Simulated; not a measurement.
## Calculated ¹⁴N nuclear quadrupole resonance for Ta3N5 under strain

Cell: a measured structure from the Crystallography Open Database (COD), relaxed with PBE at fixed cell and then changed (z compressed by 2 %, ions relaxed).

```
CELL_PARAMETERS angstrom
1.94310 -5.10590 0.00000
1.94310 5.10590 0.00000
0.00000 0.00000 10.05715
ATOMIC_POSITIONS crystal
Ta 0.80054 0.19946 0.75000
Ta 0.19946 0.80054 0.25000
Ta 0.86658 0.13342 0.06026
Ta 0.13342 0.86658 0.56026
Ta 0.13342 0.86658 0.93974
Ta 0.86658 0.13342 0.43974
N 0.23771 0.76229 0.75000
N 0.76229 0.23771 0.25000
N 0.95321 0.04679 0.62120
N 0.04679 0.95321 0.12120
N 0.04679 0.95321 0.37880
N 0.95321 0.04679 0.87880
N 0.68928 0.31072 0.57212
N 0.31072 0.68928 0.07212
N 0.31072 0.68928 0.42788
N 0.68928 0.31072 0.92788
```

Atom numbers follow the list; atoms alike are taken as one site, whose name carries the number of the first.

All values are calculated (DFT, PBE, plane waves and PAW, scalar-relativistic, 420 eV cutoff, Γ-centred 8×8×3 k-points, Fermi–Dirac smearing 0.02 eV), not measured.

¹⁴N: I = 1, Q = 20.44 mb (year-2017 value). Static lattice, zero field.

(1) At which frequencies do the ¹⁴N NQR lines lie?

## Answers

(1) For I = 1 the lines are ν± = (3/4)|C_Q|(1 ± η/3) and ν₀ = |C_Q|η/2.

```tsv
site	atoms	V_zz (10²¹ V/m²)	C_Q (MHz)	η	line frequencies (MHz)
N7	7, 8	0.64	0.317	0.14	0.0228, 0.226, 0.249
N9	9, 10, 11, 12	-2.31	-1.14	0.96	0.551, 0.581, 1.13
N13	13, 14, 15, 16	0.74	0.365	0.06	0.0112, 0.268, 0.279
```

Without spin–orbit coupling the gradients at and beside Ta can be off by some per cent, at some sites by more. At this changed cell the PBE pressure is 10 GPa.

Cost: the run behind this (16 atoms in its input) needed 41 s of wall time on 4 threads of Arm Neoverse V2, with a peak memory of 1 GiB. Launch command: `dft run input.yaml --threads 4 --pin off --max-ram 8192MiB --backend cpu --events-out ev --progress --plain --runs-dir out`. The host was shared with other jobs. The program was a development build.
